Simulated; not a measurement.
All numbers below come from an electronic-structure code, DFT PBE, scalar-relativistic, plane waves, PAW. Cutoff 420 eV, Γ-centred meshes of about 0.25 Å⁻¹ or finer for metals and 0.3 Å⁻¹ for insulators (2π included), Gaussian smearing. No spin polarisation.

These are static total energies at zero pressure.

Two relaxed structures of Ta₂SN₄:

A.

```xyz
7
Lattice="3.2204 -3.6001 0.0000 3.2204 3.6001 0.0000 -1.6103 0.0000 5.8640" Properties=species:S:1:pos:R:3 pbc="T T T"
Ta    2.5298    1.7995    3.0982
Ta    2.5298   -1.7995    3.0982
S     4.1418    0.0000    5.0245
N     4.1397   -1.8834    2.0945
N    -0.8722    0.0000    4.0230
N     4.1397    1.8834    2.0945
N     2.7136    0.0000    4.0232
```

B.

```xyz
7
Lattice="5.4966 0.0000 0.0000 0.0000 3.0897 0.0000 -1.6273 0.0000 6.0410" Properties=species:S:1:pos:R:3 pbc="T T T"
Ta    1.9347    0.0000    3.0205
Ta   -0.8136    1.5448    3.0205
S     0.0000    0.0000    0.0000
N     2.9009    1.5448    2.0539
N     0.9684    1.5448    3.9871
N     3.7910    0.0000    4.1912
N     0.0783    0.0000    1.8498
```

Question: Which form is favoured at zero pressure, and by what margin per atom?

Answer: A is lower, by 69 meV/atom. A has space group Cm (No. 8), 19.4 Å³/atom and a gap of 1.95 eV on its mesh; B has space group P2/m (No. 10), 14.7 Å³/atom and no gap. Counting N atoms around S and Ta (those within 1.25 times the shortest such distance or 1.15 times the sum of covalent radii), A has Ta 4, S 2 and B has Ta 6, S 2. In A, Ta has 2 N at 1.90 Å and 2 N at 2.03 Å; S has 2 N at 1.74 Å; N on a site of symmetry 1 has 2 Ta at 1.90 Å; 2 more sites not described. In B, Ta on its first site is surrounded by 4 N at 2.06 Å, 2 N at 2.19 Å and 6 Ta at 3.09–3.15 Å; S is surrounded by 2 N at 1.85 Å; N on its first site has 3 Ta at 2.03–2.06 Å; 2 more sites not described. Both come from trial cells of a structure search, whose lowest cell (P1, 18.3 Å³/atom) lies 37 meV/atom below the lower of the two.

No dispersion correction is applied, so the spacing and binding between layers, chains or molecules are poorly described (Cm), and this can change margins and order among such cells. Spin–orbit coupling, which can matter for Ta, is left out. Kohn–Sham gaps at this level usually fall short of measured ones. Trial moments fell under 0.15 μB along the way in P2/m; another start might hold them. With atoms moved at random, A (by 37 meV/atom) fell into a lower structure. B had no clear such test and can be a saddle point. Some candidate types were left out of the draw beforehand, so a known form may be missing.

Wall-clock times, where recorded: PBE single point (2 runs, 7 atoms), 87 to 89 s each on one thread; PBE cell relaxation (3 runs, 7 atoms), 8.1 to 12 min each on one thread; PBE phonon run, 33 min on 3 threads. They ran on Intel Xeon at 2.5 GHz (Skylake/Cascade Lake). Launch command of the longest: `dft run input.yaml --threads 3 --pin off --max-ram 7680MiB --backend cpu --events-out ev --progress --plain --runs-dir out`. This isn't a like-for-like benchmark. The hosts were shared, so the times are rough. The program was a development build.
